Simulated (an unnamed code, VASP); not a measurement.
## Si26C26N (V_Si-N_C): VASP beside the unnamed code

Wanted: the spread between two codes on one cell, functional and k mesh. The structure shown is the start of the unnamed-code relaxation below; VASP solves that cell, so the two are compared at the walk's first step.

Main program and level: unnamed code; plane waves, with VASP 6.6.1 beside it; r2SCAN.

### 1. Set-up

The cell holds 53 atoms: 26 Si, 26 C and 1 N. Its edges and angles: a = 9.242 Å, b = 9.242 Å, c = 9.242 Å, α = 60.0°, β = 60.0°, γ = 60.0°. It derives from SiC (SiC (F-43m)). Nearest the centre at fractional (0.375, 0.542, 0.708): N53 at 0.99 Å, C35 at 2.33 Å, C42 at 2.38 Å, Si15 at 2.41 Å, Si23 at 2.42 Å, C43 at 2.42 Å, Si13 at 2.42 Å, Si26 at 3.19 Å. The cell carries charge +1.

Coordinates:

```xyz
53
Lattice="0.0000 6.5349 6.5349 6.5349 0.0000 6.5349 6.5349 6.5349 0.0000" Properties=species:S:1:pos:R:3 pbc="T T T"
Si    6.5093    6.5460   13.0283
Si    8.7314    8.7064   13.0237
Si   10.8530    4.3805    6.5138
Si    2.1418    0.0280    2.1587
Si    4.3664    8.6795    8.6775
Si    6.5737   10.8709    8.7371
Si    4.3862    6.5345   10.8512
Si    6.5639    2.2019    4.3897
Si    8.7549   10.9153   10.9053
Si    6.5541    2.2086    8.6783
Si    8.6889    4.3997    8.7058
Si   10.8731    6.5364    8.6667
Si    2.1853    2.2041    4.3143
Si    4.3653    4.3074    4.3562
Si    6.5018    6.5584    4.3274
Si   10.9175    8.6707    6.5391
Si    6.5833    4.3626    6.5238
Si   13.0594   10.8591   10.8548
Si    8.6823    6.5742   10.8904
Si    4.3591    8.7459    4.3943
Si    2.2217    4.3318    6.5343
Si    4.3355    6.5713    6.5619
Si    6.5047    8.7522    6.5269
Si   10.8700   10.8652    8.7499
Si    6.5363    6.4964    8.7450
Si    8.7319    8.7174    8.6670
C     1.1127    1.1131    1.0521
C     3.3150    3.2629    1.1040
C     5.4695    5.4020    1.0940
C     3.3011    1.0528    3.2609
C     5.4510    3.2375    3.2277
C     7.5920    5.4841    3.2655
C     5.4042    1.0619    5.4516
C     7.5965    3.2756    5.4867
C     9.7901    5.4865    5.4720
C     1.1046    3.2568    3.2211
C     3.2654    5.4190    3.2252
C     5.4142    7.6062    3.2329
C     3.2555    3.3124    5.4274
C     5.4707    5.4466    5.4891
C     5.4087    3.2968    7.6403
C     7.5748    5.4539    7.6215
C     9.8235    7.6413    7.6659
C     1.0450    5.4269    5.4597
C     3.3099    7.6043    5.4283
C     5.4710    9.8435    5.4329
C     3.2907    5.4721    7.5885
C     5.4066    7.6213    7.5931
C     7.6562    9.8035    7.6623
C     5.4351    5.4293    9.7563
C     7.6420    7.6136    9.8478
C     9.7791    9.8463    9.7973
N     7.5988    7.6448    5.4079
```

### 2. The unnamed code: relaxation, r2SCAN

The unnamed code runs on its PAW soft_1 files.

The two programs are compared at the cell with which this relaxation starts, whose forces are those of its first step.

The input, input.yaml:

```yaml
crystal:
  lattice:
    - [0.0, 2.17829624, 2.17829624]
    - [2.17829624, 0.0, 2.17829624]
    - [2.17829624, 2.17829624, 0.0]
  atoms:
    - { symbol: Si, position: [0.0, 0.0, 0.0] }
    - { symbol: C, position: [0.25, 0.25, 0.25] }
  supercell: [3, 3, 3]
  defects: [{ vacancy: 34 }, { substitution: { at: 29, symbol: "N" } }]
total_charge: 1
basis:
  ecutwfc: 500
  xc_grid: 2
hamiltonian:
  xc: r2scan
  pseudopotentials: { kind: paw, paw: { folder: soft_1 } }
kpoints:
  mp_grid: { grid: [2, 2, 2], shift: [0.5, 0.5, 0.5] }
magnetization:
  spin_polarized: true
  initial_magnetization: 2
  spin_locking: { lock_magnetization: hard }
scf:
  occupations: { method: fixed }
  max_iter: 60
output:
  forces: true
  charged_corrections:
    epsilon: 7.06
    static_epsilon: 10.43
    defect_position: [0.375, 0.541667, 0.708333]
relax:
  f_tol: 0.02
  max_steps: 80
  random_displacement: { amplitude: 0.05, seed: 2020 }
checkpoint:
  write: "../qp1_M2.relax.run"
  compress: false
  write_wavefunctions: true
  write_every: 100000
```

Started as:

```
dft run input.yaml --threads 4 --pin off --max-ram 7536MiB --backend cpu --events-out ev --progress --plain --runs-dir out
```

Numbers of over 12 decimals in the logs are rounded to 6 here.

The log of the run:

```text
Warning: This run holds its total moment fixed (magnetization.spin_locking.lock_magnetization: hard) and mixes its density by anderson or broyden (scf.mixing.algorithm, typed or taken by auto). Slabs with a fixed moment have converged under broyden above another state at the same moment, at the default mixing steps and at smaller ones, and under scf.lower_state_search: standard, light or off a state that such a mixer [...]
Engine: dft, aarch64-unknown-linux-gnu
Pseudopotentials: kind: paw
Pseudopotential: Si, paw, valence charge 4, recommended cutoff 500 eV (meta_gga), soft_1/Si.paw
Pseudopotential: C, paw, valence charge 4, recommended cutoff 500 eV (meta_gga), soft_1/C.paw
Pseudopotential: N, paw, valence charge 5, recommended cutoff 500 eV (meta_gga), soft_1/N.paw
Functional definition: r2SCAN
  parameter k0 = 0.174
  parameter k1 = 0.065
  parameter a1 = 4.9479
  exchange = r2scan_x(k0 = k0, k1 = k1, a1 = a1)
  correlation = r2scan_c
Crystal: 53 atoms, lattice volume = 558.142 Å³
Basis set: ecut = 500 eV, 14163 PW (Γ), exchange–correlation on 144×144×144 points (8 copies of the dense FFT grid, shifted against one another)
Bands: 160, of which v1, the nominal top of the filled ones, is band 106 counted from 1 (105 counted from 0)
Symmetry: 1 space group operations
k-points: 4 of 8 (time reversal used)
Non-local potential: Si, projectors of the file, l = 0: 2, l = 1: 2, l = 2: 1
Non-local potential: C, projectors of the file, l = 0: 2, l = 1: 2, l = 2: 1
Non-local potential: N, projectors of the file, l = 0: 2, l = 1: 2, l = 2: 1
PAW form: soft (Blöchl's): semilocal exchange-correlation on the pseudo side does not see the compensation charge
PAW frozen core: Si, regenerated for the run's functional (the file was generated under x = pbe(κ = 0.804, μ = 0.219515), c = pbe(β = 0.066725))
PAW frozen core: C, regenerated for the run's functional (the file was generated under x = pbe(κ = 0.804, μ = 0.219515), c = pbe(β = 0.066725))
PAW frozen core: N, regenerated for the run's functional (the file was generated under x = pbe(κ = 0.804, μ = 0.219515), c = pbe(β = 0.066725))
PAW one-centre angular grid: Si, 302 points (default); XC on 160 Gauss nodes
PAW one-centre angular grid: C, 302 points (default); XC on 219 of its mesh's 2255 points in the sphere
PAW one-centre angular grid: N, 302 points (default); XC on 160 Gauss nodes
Initial density: superposition of atomic densities (chi_scale 0.1, normalization cell, long waves kept (reshape's long-wave potential 0.26 eV rms))
Starting moments: Σ|m| = 2 μB on 53 of 53 sites
Initial wavefunctions: pseudopotential atomic-orbital guess
Functional: x = r2scan, c = r2scan; τ floored in thin density (d = 2e-4 eV/Å³)
SCF iter   1: F=—  HF=-23599.619777 eV  |F-HF|=—  |Δ(HF+E_count)|=         —  Δρ=7.48e-2 (↑7.48e-2 ↓7.45e-2)  dr2=1.66e2  dr2_τ=3.71e0  dr2_m=4.37e-1  M=2.000 μB ∫|m|=2.020 μB  β_m=1.20  ethr=3.10e-3  ⟨swp⟩=5.0  Hψ=4443  notcnv=0  defer=404
preconditioner: auto → Resta (q_TF=auto, 2.322 Å⁻¹)  ε∞=3.9  [insulator: Δε(μ)=0.288 eV  Ē_g=13.550 eV  n_scr=112 (ndim 8)  ℏωp=22.9 eV  f_vac=0.000  ε∞_Penn≈3.9]
spin=Collinear: Resta preconditioning applied to the charge; magnetization (m = ρ↑ − ρ↓) channel mixes plain (no charge-response kernel on spin).
SCF iter   2: F=—  HF=-23570.207858 eV  |F-HF|=—  |Δ(HF+E_count)|=    2.94e1  Δρ=4.34e-2 (↑4.34e-2 ↓4.32e-2)  dr2=5.01e1  dr2_τ=4.20e-1  dr2_m=2.19e-2  M=2.000 μB ∫|m|=2.207 μB  β_m=1.20  ethr=3.10e-3  ⟨swp⟩=3.5  Hψ=2259  notcnv=0  defer=414  κ⁻¹=1.0e0(r=1)
SCF iter   3: F=—  HF=-23561.684281 eV  |F-HF|=—  |Δ(HF+E_count)|=    8.52e0  Δρ=2.20e-2 (↑2.20e-2 ↓2.18e-2)  dr2=1.07e1  dr2_τ=1.49e-1  dr2_m=2.27e-2  M=2.000 μB ∫|m|=2.479 μB  β_m=1.20  ethr=3.10e-3  ⟨swp⟩=3.0  Hψ=1999  notcnv=0  defer=413  κ⁻¹=2.6e-1(r=2)
SCF iter   4: F=—  HF=-23561.273270 eV  |F-HF|=—  |Δ(HF+E_count)|=   4.11e-1  Δρ=1.23e-2 (↑1.23e-2 ↓1.18e-2)  dr2=2.49e0  dr2_τ=1.36e-2  dr2_m=1.52e-2  M=2.000 μB ∫|m|=2.738 μB  β_m=1.20  ethr=3.10e-3  ⟨swp⟩=2.1  Hψ=1856  notcnv=0  defer=412  κ⁻¹=1.2e-2(r=3)
SCF iter   5: F=—  HF=-23561.410542 eV  |F-HF|=—  |Δ(HF+E_count)|=   1.37e-1  Δρ=8.20e-3 (↑8.20e-3 ↓8.03e-3)  dr2=9.74e-1  dr2_τ=1.04e-2  dr2_m=4.84e-3  M=2.000 μB ∫|m|=2.623 μB  β_m=1.20  ethr=1.18e-3  ⟨swp⟩=2.5  Hψ=954  notcnv=0  defer=416  κ⁻¹=1.0e-2(r=4)
[...]
k-point 2 ↑: bands = [... 102 lower, 8.1364, 8.2017, 8.3346, 8.5129, 9.0390, 10.3033, 11.3640, 12.4930, ... 50 higher]
  k-point 3 ↓: bands = [... 102 lower, 8.2500, 8.3929, 8.6158, 9.0759, 10.0956, 11.0072, 11.4334, 12.5803, ... 50 higher]
--- Relaxed structure (7 steps of the walk, 7 accepted, 0 SCFs on fresh bases) ---
  F+E_penalty+E_count = -23564.36415548 eV   max|allowed force component| = 8.187e-3 eV/Å
  atoms:
    - { symbol: Si, position: [-0.000131441, -0.00079564, 0.00075223] }
    - { symbol: C, position: [0.082889, 0.082182, 0.084442] }
    - { symbol: Si, position: [-7.187601904473932e-5, -0.000898889, 0.334278] }
    - { symbol: C, position: [0.082099, 0.083814, 0.417154] }
    - { symbol: Si, position: [-0.000126008, 0.00196431, 0.666447] }
    - { symbol: C, position: [0.082364, 0.083735, 0.750743] }
    - { symbol: Si, position: [-2.347845343042554e-5, 0.332104, 0.000995028] }
    - { symbol: C, position: [0.085144, 0.415479, 0.082089] }
    - { symbol: Si, position: [-0.000116804, 0.333008, 0.334228] }
    - { symbol: C, position: [0.082742, 0.416419, 0.417447] }
    - { symbol: Si, position: [-0.000201822, 0.332870, 0.667270] }
    - { symbol: C, position: [0.085465, 0.415298, 0.751245] }
    - { symbol: Si, position: [0.00191059, 0.664786, 0.00146667] }
    - { symbol: C, position: [0.082758, 0.749106, 0.084510] }
    - { symbol: Si, position: [-5.480420433306987e-5, 0.665903, 0.334139] }
    - { symbol: C, position: [0.082601, 0.749170, 0.417534] }
    - { symbol: Si, position: [0.00115446, 0.664732, 0.666620] }
    - { symbol: C, position: [0.057150, 0.759125, 0.758647] }
    - { symbol: Si, position: [0.332731, -0.00136424, 0.00121422] }
    - { symbol: C, position: [0.416610, 0.082612, 0.082952] }
    - { symbol: Si, position: [0.330613, 0.00380924, 0.334828] }
    - { symbol: C, position: [0.416171, 0.083914, 0.416946] }
    - { symbol: Si, position: [0.331339, 0.00190934, 0.666149] }
    - { symbol: C, position: [0.416434, 0.082408, 0.750959] }
    - { symbol: Si, position: [0.335039, 0.333397, -0.00401527] }
    - { symbol: C, position: [0.416431, 0.415449, 0.081884] }
    - { symbol: Si, position: [0.332643, 0.332980, 0.334170] }
    - { symbol: C, position: [0.416551, 0.415206, 0.420249] }
    - { symbol: Si, position: [0.335329, 0.332161, 0.670446] }
    - { symbol: N, position: [0.425700, 0.387703, 0.760281] }
    - { symbol: Si, position: [0.331556, 0.664779, 0.00109986] }
    - { symbol: C, position: [0.416711, 0.748523, 0.083862] }
    - { symbol: Si, position: [0.330775, 0.664044, 0.336269] }
    - { symbol: C, position: [0.426187, 0.760885, 0.386381] }
    - { symbol: C, position: [0.424790, 0.758934, 0.758238] }
    - { symbol: Si, position: [0.666791, -0.00126813, 0.00123877] }
    - { symbol: C, position: [0.749618, 0.082119, 0.084402] }
    - { symbol: Si, position: [0.666543, -0.00100672, 0.334351] }
    - { symbol: C, position: [0.749574, 0.082029, 0.417957] }
    - { symbol: Si, position: [0.666770, -0.00209078, 0.668283] }
    - { symbol: C, position: [0.749040, 0.082794, 0.750946] }
    - { symbol: Si, position: [0.666620, 0.332233, 0.000829118] }
    - { symbol: C, position: [0.749697, 0.415141, 0.084570] }
    - { symbol: Si, position: [0.666753, 0.332014, 0.334471] }
    - { symbol: C, position: [0.747348, 0.415109, 0.420304] }
    - { symbol: Si, position: [0.661668, 0.332297, 0.670475] }
    - { symbol: C, position: [0.747404, 0.415336, 0.751252] }
    - { symbol: Si, position: [0.666765, 0.665077, 0.000855163] }
    - { symbol: C, position: [0.749459, 0.748479, 0.084464] }
    - { symbol: Si, position: [0.668756, 0.663859, 0.336714] }
    - { symbol: C, position: [0.750312, 0.749171, 0.417461] }
    - { symbol: Si, position: [0.667511, 0.664731, 0.666572] }
    - { symbol: C, position: [0.750586, 0.747627, 0.750763] }
```

Wall time 5.7 min (4 threads of Arm Neoverse V2, shared host); peak memory 3.2 GiB.

Reading the cycles: dr2 is the Hartree energy of the density residual (eV), the measure of convergence; HF is the Harris–Foulkes estimate of the energy, which meets the free energy F at convergence.

### 3. VASP: single point, r2SCAN, start cell

The same cell, functional and mesh now go to VASP, with its own data sets.

Lines of VASP's logs that name or quote its potential files are left out.

The input, INCAR:

```
SYSTEM = Si26C26N
PREC = Accurate
ENCUT = 580
EDIFF = 1E-06
NELM = 200
ISMEAR = 0
SIGMA = 0.01
LREAL = Auto
ALGO = Normal
METAGGA = R2SCAN
LASPH = .TRUE.
NELECT = 212
NBANDS = 144
ISPIN = 2
MAGMOM = 0 0 -0 0 -0 0 -0 0 0 0 0 -0 -0 0 0 -0 0 0 0 -0 0 0 0 0 0 0 0.02 0.02 0.02 0.02 0.01 0.02 0.02 0.02 0.41 0.02 0.01 0.06 0.02 0.02 0.03 -0.24 0.41 0.02 0.02 0.06 0.02 0.01 0.02 0.03 0.01 0.08 0.1
LORBIT = 11
LWAVE = .FALSE.
LCHARG = .FALSE.
ISIF = 2
ISYM = 0
NUPDOWN = 2
GGA_COMPAT = .FALSE.
LMIXTAU = .TRUE.
KPAR = 4
```

The input, POSCAR:

```
Si26C26N
1.0
    0.0000000000      6.5348887282      6.5348887282
    6.5348887282      0.0000000000      6.5348887282
    6.5348887282      6.5348887282      0.0000000000
Si C N
26 26 1
Direct
    0.9996354949      0.9940174957      0.0020609379
    0.9945647123      0.9983848233      0.3377345953
    0.0031585848      0.9936087665      0.6671668304
    0.0034301273      0.3268971499      0.0008573214
    0.9939482520      0.3339284861      0.3342345357
    0.9972874060      0.3397050191      0.6662319254
    0.9946196483      0.6658779026      0.0053142450
    0.0021199290      0.6696169869      0.3348285780
    0.9996902778      0.6690917293      0.6706253438
    0.3315173510      0.9964848675      0.0064522904
    0.3379234279      0.9942832998      0.3353385331
    0.3313045700      0.9949198064      0.6689271511
    0.3315331890      0.3286670346      0.0057450863
    0.3288667320      0.3377395686      0.3302672149
    0.3354347857      0.3267697567      0.6681598083
    0.3284124014      0.6722297322      0.9984197895
    0.3292422548      0.6690621190      0.3383421802
    0.6621781456      0.9988768745      0.9995356463
    0.6719509976      0.9945435949      0.3340638366
    0.6718607129      0.0005814942      0.6664757705
    0.6614041462      0.3385060698      0.0014740113
    0.6731318134      0.3310035702      0.3324413912
    0.6713574144      0.3274263861      0.6679481750
    0.6691084090      0.6698420099      0.9935362327
    0.6660487548      0.6721556682      0.3280546294
    0.6620212187      0.6642477295      0.6719532929
    0.0805303689      0.0804639561      0.0898001518
    0.0804794882      0.0884531511      0.4188212858
    0.0785377565      0.0888672362      0.7481064641
    0.0774740812      0.4215276823      0.0836293505
    0.0776056825      0.4163197895      0.4178111692
    0.0885707506      0.4111350800      0.7506316028
    0.0848739777      0.7493529276      0.0776258053
    0.0891982288      0.7503993876      0.4120572839
    0.0893960134      0.7479480070      0.7501778843
    0.4111252864      0.0817821117      0.0872516769
    0.4115505423      0.0819908375      0.4176929575
    0.4150719489      0.0796483340      0.7488661557
    0.4196157141      0.4109119698      0.0872652961
    0.4181345106      0.4218276109      0.4153246693
    0.4229920531      0.7461602183      0.0814996279
    0.4208646259      0.7454113915      0.4137165317
    0.4195704952      0.7535036486      0.7497377084
    0.7530009622      0.0824659030      0.0774443944
    0.7439005012      0.0867603143      0.4197382869
    0.7502405479      0.0811255588      0.7560666609
    0.7475186194      0.4137046723      0.0898494258
    0.7504182097      0.4115100672      0.4158304162
    0.7505549373      0.4219646446      0.7496265359
    0.7460378750      0.7469208280      0.0847837696
    0.7513153941      0.7556481381      0.4137613680
    0.7547613594      0.7444757979      0.7519723295
    0.4172900432      0.4102522800      0.7525485444
```

The input, KPOINTS:

```
Points of the shifted mesh
8
Reciprocal
 0.2500000000  0.2500000000  0.2500000000 1
 0.2500000000  0.2500000000  0.7500000000 1
 0.2500000000  0.7500000000  0.2500000000 1
 0.2500000000  0.7500000000  0.7500000000 1
 0.7500000000  0.2500000000  0.2500000000 1
 0.7500000000  0.2500000000  0.7500000000 1
 0.7500000000  0.7500000000  0.2500000000 1
 0.7500000000  0.7500000000  0.7500000000 1
```

Potentials, in the order of the species: Si, C and N (PBE family, release 64).

Started as:

```
mpirun -np 8 vasp_std
```

The log of the run:

```text
[banner, memory and clock lines left out]
running    8 mpi-ranks, on    1 nodes
[...]
|                                                                             |
|           W    W    AA    RRRRR   N    N  II  N    N   GGGG   !!!           |
|           W    W   A  A   R    R  NN   N  II  NN   N  G    G  !!!           |
|           W    W  A    A  R    R  N N  N  II  N N  N  G       !!!           |
|           W WW W  AAAAAA  RRRRR   N  N N  II  N  N N  G  GGG   !            |
|           WW  WW  A    A  R   R   N   NN  II  N   NN  G    G                |
|           W    W  A    A  R    R  N    N  II  N    N   GGGG   !!!           |
|                                                                             |
|     For optimal performance we recommend to set                             |
|       NCORE = 2 up to number-of-cores-per-socket                            |
|     NCORE specifies how many cores store one orbital (NPAR=cpu/NCORE).      |
|     This setting can greatly improve the performance of VASP for DFT.       |
[...]
DAV:   5    -0.589699882593E+03   -0.55220E-01   -0.55138E-01  5584   0.176E+00BRMIX: very serious problems
 the old and the new charge density differ
 old charge density:   213.00000 new  212.00000
BRMIX: very serious problems
 the old and the new charge density differ
 old charge density:   213.00000 new  212.00000
BRMIX: very serious problems
 the old and the new charge density differ
 old charge density:   213.00000 new  212.00000
BRMIX: very serious problems
 the old and the new charge density differ
 old charge density:   213.00000 new  212.00000
    0.467E+01
DAV:   6    -0.532291859805E+03    0.57408E+02   -0.13850E+02  5280   0.235E+01    0.264E+01
DAV:   7    -0.507134586279E+03    0.25157E+02   -0.12363E+01  5296   0.920E+00    0.121E+01
DAV:   8    -0.512319985151E+03   -0.51854E+01   -0.12658E+01  5376   0.805E+00    0.628E+00
DAV:   9    -0.511204079535E+03    0.11159E+01   -0.16405E+00  5408   0.379E+00    0.296E+00
[...]
DAV:  18    -0.512858286731E+03   -0.87272E-05   -0.20884E-05  5248   0.154E-02    0.764E-03
DAV:  19    -0.512858288347E+03   -0.16165E-05   -0.42565E-06  4664   0.707E-03    0.486E-03
DAV:  20    -0.512858288998E+03   -0.65120E-06   -0.11766E-06  3040   0.347E-03
   1 F= -.51285829E+03 E0= -.51285829E+03  d E =-.163218E-08  mag=     2.0000
```

Parts of OUTCAR (step 3):

```text
  FREE ENERGIE OF THE ION-ELECTRON SYSTEM (eV)
  ---------------------------------------------------
  free  energy   TOTEN  =      -512.8582889984 eV

  energy  without entropy=     -512.8582889967  energy(sigma->0) =     -512.85828900

 magnetization (x)
# of ion       s       p       d       tot
------------------------------------------
    1       -0.002   0.003   0.000   0.002
    2       -0.001   0.002   0.000   0.001
    3       -0.003  -0.003   0.000  -0.006
    4       -0.001   0.001   0.000  -0.000
    5       -0.001  -0.001   0.000  -0.002
    6       -0.001  -0.002   0.000  -0.003
    7       -0.004  -0.008   0.000  -0.011
    8       -0.001   0.001   0.000   0.000
    9       -0.002  -0.002   0.000  -0.005
   10       -0.001   0.000   0.000  -0.001
   11        0.001   0.007   0.000   0.007
   12       -0.005  -0.005   0.000  -0.009
   13       -0.002  -0.004   0.000  -0.007
[...]
--------------------------------------------------
tot          0.078   1.065   0.000   1.143
```

The run ends at a pressure of -4.18 GPa, with forces up to 2.7 eV/Å.

### 4. Comparison

Known differences besides the potentials themselves: VASP starts from the moments at which the unnamed code ended; VASP keeps PBE cores, the unnamed code makes them for the functional; fixed occupations in the unnamed code, narrow Gaussian smearing in VASP; the cutoff is 500 eV in the unnamed code and 580 eV in VASP (PREC = Accurate, projectors in real space). Total energies have different zeros and are not compared.

Forces on 9 of the 53 atoms, those with the largest forces and the largest differences (eV/Å; atoms numbered as in POSCAR):

```tsv
atom	unnamed code x, y, z	VASP x, y, z
Si1	0.394, -0.702, 1.275	0.375, -0.564, 1.229
Si9	-1.907, 1.016, 0.440	-1.915, 1.019, 0.443
Si12	0.313, -1.448, 0.453	0.249, -1.334, 0.464
Si13	-0.051, -1.593, 1.464	-0.028, -1.575, 1.425
Si19	1.211, -1.777, 0.375	1.203, -1.651, 0.340
Si23	1.680, -1.481, -0.062	1.641, -1.480, -0.034
Si25	0.229, 2.040, -1.208	0.218, 2.029, -1.254
C35	1.174, -1.358, -1.724	1.197, -1.380, -1.732
N53	-1.423, 1.867, -1.367	-1.420, 1.866, -1.373
```

The forces differ by 33 meV/Å r.m.s., which is 3.7 % of the r.m.s. force of 0.911 eV/Å (both taken over all components). Moments aren't recorded for both runs of this pair, so they may hold unlike magnetic states. The cell carries a charge of +1 e against a uniform background, so its pressure also hangs on how the neutralising background is counted, and in a defect's cell a gap may be the spacing between its levels.

### 5. Results

```
r.m.s. force difference (single point, r2SCAN, start cell) : 3.7 % of the r.m.s. force
```

The r.m.s. force difference is 3.7 % of the r.m.s. force (single point, r2SCAN, start cell), beyond the 3 % picked in this series as the mark of a large difference. What causes the difference of the single point, r2SCAN, start cell pair stays open here. Such differences can come from data sets, numerical settings and the points named under the comparisons, not from the functional's error against experiment.

[Lines on the potential files, build, host, timing and source positions are cut from VASP's logs without a mark.]

[Logs are printed without paths, hosts, clocks, repeated set-up lines and the standing remarks that a program may print on its own settings, such as how far it seeks lower states.]

[Hosts, paths, dates, database ids (printed as entryN), source tags and the programs' standing remarks are cut or masked in the printed files.]

[VASP runs that did not converge can be left out without a line of their own.]
